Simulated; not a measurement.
Theory: DFT PBE, scalar-relativistic, plane waves, PAW. All cells share a 420 eV cutoff and Γ-centred k meshes spaced about 0.3 Å⁻¹ or finer (0.25 for metals, 2π included). No spin polarisation.

These are static total energies at zero pressure.

Compare these two cells of TaP2, each relaxed at this level.

A.

```
CELL_PARAMETERS angstrom
1.66350 -5.74676 0.00000
1.66350 5.74676 0.00000
0.00000 0.00000 5.06111
ATOMIC_POSITIONS crystal
Ta 0.91026 0.08974 0.50509
Ta 0.08974 0.91026 0.00509
P 0.70117 0.29883 0.70107
P 0.57333 0.42667 0.38384
P 0.29883 0.70117 0.20107
P 0.42667 0.57333 0.88384
```

B.

```
CELL_PARAMETERS angstrom
-2.81637 2.81637 2.96448
2.81637 -2.81637 2.96448
2.81637 2.81637 -2.96448
ATOMIC_POSITIONS crystal
Ta 0.25000 0.25000 0.00000
Ta 0.75000 0.75000 0.00000
P 0.63794 0.86206 0.50000
P 0.36206 0.13794 0.50000
P 0.86206 0.36206 0.22413
P 0.13794 0.63794 0.77587
```

Task: Which form is favoured at zero pressure, and by what margin per atom?

Result: A is lower, by 78 meV/atom. A has space group Cmc2_1 (No. 36), 16.1 Å³/atom and no gap on its mesh; B has space group I4/mcm (No. 140), 15.7 Å³/atom and no gap. Counting P atoms around Ta (those within 1.25 times the shortest such distance or 1.15 times the sum of covalent radii, 1.27 where that leaves under three), A has Ta 7 and B has Ta 8. A and B both hold P–P pairs. In A, around Ta lie 7 P at 2.55–2.60 Å; P on its first site has 1 P at 2.18 Å and 3 Ta at 2.60 Å; P on its second site is surrounded by 1 P at 2.18 Å and 4 Ta at 2.55–2.58 Å. In B, around Ta lie 8 P at 2.64 Å and 2 Ta at 2.96 Å; around P lie 1 P at 2.20 Å and 4 Ta at 2.64 Å. Both come from trial cells of a structure search, whose lowest cell (C2/m, 16.0 Å³/atom) lies 91 meV/atom below the lower of the two.

These runs have no spin–orbit coupling, which can matter for Ta. With atoms moved at random, A came back. B had no clear such test and can be a saddle point. Some candidate types were left out of the draw beforehand, so a known form may be missing.

Timing: 3 of the runs behind this (PBE cell relaxation; inputs of 6 atoms) took 37 s to 2.2 min of wall time each, on one thread of Intel Xeon at 2.7 GHz. Launch command: `dft run input.yaml --threads 1 --pin off --max-ram 2560MiB --backend cpu --events-out ev --progress --plain --runs-dir out`. The hosts were shared, so the times are rough. The program was a development build.
